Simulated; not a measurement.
# Ta3Ge: the cost of one run

Computed with an electronic-structure code (DFT PBE, scalar-relativistic, plane waves, PAW, unless a step's input says otherwise).

## Step 1: The system as given

It takes space group Fm-3m (No. 225, cubic). Conventional cell: a = 6.532 Å, b = 6.532 Å, c = 6.532 Å, α = 90.00°, β = 90.00°, γ = 90.00°. Ta (site symmetry -43m) is surrounded by 4 Ta at 2.83 Å and 4 Ge at 2.83 Å. Ta (site symmetry m-3m) has 8 Ta at 2.83 Å as nearest neighbours. Around Ge (site symmetry m-3m) lie 8 Ta at 2.83 Å.

Coordinates:

```
CELL_PARAMETERS angstrom
0.00000 3.26585 3.26585
3.26585 0.00000 3.26585
3.26585 3.26585 0.00000
ATOMIC_POSITIONS crystal
Ta 0.25000 0.25000 0.25000
Ta 0.75000 0.75000 0.75000
Ta 0.50000 0.50000 0.50000
Ge 0.00000 0.00000 0.00000
```

The cell was relaxed beforehand at this level, from a database cell with other species swapped in; it needn't be the stable form of this composition. At a tolerance of 0.05 Å it has space group Fm-3m (No. 225); it has 17.42 Å³/atom, an uncorrected energy of +0.10 eV/atom over the elements.

## Step 2: Electronic structure at the relaxed geometry

input.yaml reads:

```yaml
crystal:
  lattice:
    - [0.0, 3.2658497143, 3.2658497143]
    - [3.2658497143, 0.0, 3.2658497143]
    - [3.2658497143, 3.2658497143, 0.0]
  atoms:
    - { symbol: Ta, position: [0.25, 0.25, 0.25] }
    - { symbol: Ta, position: [0.75, 0.75, 0.75] }
    - { symbol: Ta, position: [0.5, 0.5, 0.5] }
    - { symbol: Ge, position: [0.0, 0.0, 0.0] }
basis:
  ecutwfc: 420
kpoints:
  mp_grid: { grid: [12, 12, 12] }
  band_path:
    path:
      - [[0.0, 0.0, 0.0], [0.5, 0.0, 0.5], [0.625, 0.25, 0.625]]
      - [[0.375, 0.375, 0.75], [0.0, 0.0, 0.0], [0.5, 0.5, 0.5], [0.5, 0.25, 0.75], [0.5, 0.0, 0.5]]
    npoints: 14
hamiltonian:
  xc: pbe
scf:
  occupations: { method: gaussian, width: 0.1 }
  n_extra_bands: 10
output:
  forces: true
  stress: true
  eigenvalues: true
  populations: true
  dos: { projected: true, de: 0.02, nscf_kmesh: { grid: [15, 15, 15] } }
  bader: true
```

Launch:

```console
dft run input.yaml --threads 1 --pin off --max-ram 2560MiB --backend cpu --events-out ev --progress --plain --runs-dir out
```

**Question.** How long does this run take on 1 thread of Arm Neoverse V2, shared host, and how much memory does it need?

About 66 s, with a peak of 0.46 GiB.
